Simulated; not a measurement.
# InGa2N3: the band gap up the ladder of functionals

One table from this session's results is given with a row withheld; the runs are named, their logs left out.

Code: an electronic-structure code. PAW datasets, plane waves. Values at 0 K without nuclear motion; spin polarisation is off, and the phase may be a hypothetical one.

**Starting point**

The cell was relaxed beforehand with r2SCAN.

The symmetry is P3m1 (No. 156, trigonal); a = 3.293 Å, c = 8.140 Å in the conventional setting, 12.74 Å³ an atom. Near Ga stand 4 N at 1.92–2.00 Å; near Ga stand 4 N at 1.94–2.00 Å; near In stand 4 N at 2.09–2.17 Å; near N stand 4 Ga at 1.94–2.00 Å; near N stand 3 Ga at 2.00 Å and 1 In at 2.17 Å.

Structure file:

```
Ga In N
1.0
     3.29300    0.00000    0.00000
    -1.64650    2.85182    0.00000
     0.00000    0.00000    8.13979
Ga In N
2 1 3
Direct
  0.00000 0.00000 0.99216
  0.66667 0.33333 0.67739
  0.33333 0.66667 0.33494
  0.66667 0.33333 0.91616
  0.33333 0.66667 0.60162
  0.00000 0.00000 0.22773
```

The first run:

input.yaml reads:

```yaml
crystal:
  lattice:
    - [3.292995136, 0.0, 0.0]
    - [-1.646497568, 2.8518174423, 0.0]
    - [0.0, 0.0, 8.1397882697]
  atoms:
    - { symbol: Ga, position: [0.0, 0.0, -0.0078376767] }
    - { symbol: Ga, position: [0.6666666667, 0.3333333333, 0.677386138] }
    - { symbol: In, position: [0.3333333333, 0.6666666667, 0.3349433245] }
    - { symbol: "N", position: [0.6666666667, 0.3333333333, 0.9161562497] }
    - { symbol: "N", position: [0.3333333333, 0.6666666667, 0.6016219696] }
    - { symbol: "N", position: [0.0, 0.0, 0.2277299949] }
kpoints:
  mp_grid: { grid: [12, 12, 4] }
  band_path:
    path:
      - [[0.0, 0.0, 0.0], [0.5, -7.984404410254e-17, -3.014397700935e-18], [0.3333333333333, 0.3333333333333, -1.889754175623e-18], [0.0, 0.0, 0.0], [2.6372506375e-36, -1.861858470729e-37, 0.5], [0.5, -7.970589347523e-17, 0.5], [0.3333333333333, 0.3333333333333, 0.5], [2.6372506375e-36, -1.861858470729e-37, 0.5]]
      - [[0.5, -7.970589347523e-17, 0.5], [0.5, -7.984404410254e-17, -3.014397700935e-18]]
      - [[0.3333333333333, 0.3333333333333, 0.5], [0.3333333333333, 0.3333333333333, -1.889754175623e-18]]
    npoints: 10
hamiltonian:
  xc: pbe
scf:
  occupations: { method: fermi_dirac, width: 0.02 }
  n_extra_bands: 5
output:
  forces: true
  stress: true
  eigenvalues: true
```

Run with:

```sh
dft run input.yaml --threads 4 --pin off --max-ram 6451MiB --backend cpu --events-out ev --progress --plain --runs-dir out
```

Steps of the session up to this table: Band structure with PBE; r2SCAN at the same geometry; Single point with HSE06; Single point with PBE+SOC; PBE0 at the same geometry.

One of the session's tables, all rows but one given; the rest of the session is left out.

```
  level  gap (eV)
    PBE      0.48
 r2SCAN         ?
  HSE06      1.57
PBE+SOC      0.48
   PBE0      2.24
```

**Question.** Estimate the row for r2SCAN.

**Answer.** gap (eV): 0.80. In the column «gap (eV)» it lies between PBE+SOC (0.48) and HSE06 (1.57).

Meshes: PBE 12×12×4, r2SCAN 12×12×4, HSE06 6×6×2, PBE+SOC 12×12×4, PBE0 6×6×2

PBE reaches 31 % of the HSE06 value, and r2SCAN 51 %. PBE0 lies 0.67 eV above HSE06, which differs from it by screening the long-range exchange.

Caveats from the session: Warnings in the runs' records: stress scf threshold loose, stress exchange threshold loose.

Time and hardware: 5 timed runs behind this (inputs of 6 atoms) took 7.9 to 63 s of wall time each (median 44 s), on 4 threads of Arm Neoverse V1. Of these: PBE band structure, 7.9 s; r2SCAN single point, 13 s; HSE06 single point, 60 s; PBE0 single point, 63 s. This isn't a like-for-like benchmark. The hosts were shared with other jobs. The program was a development build.
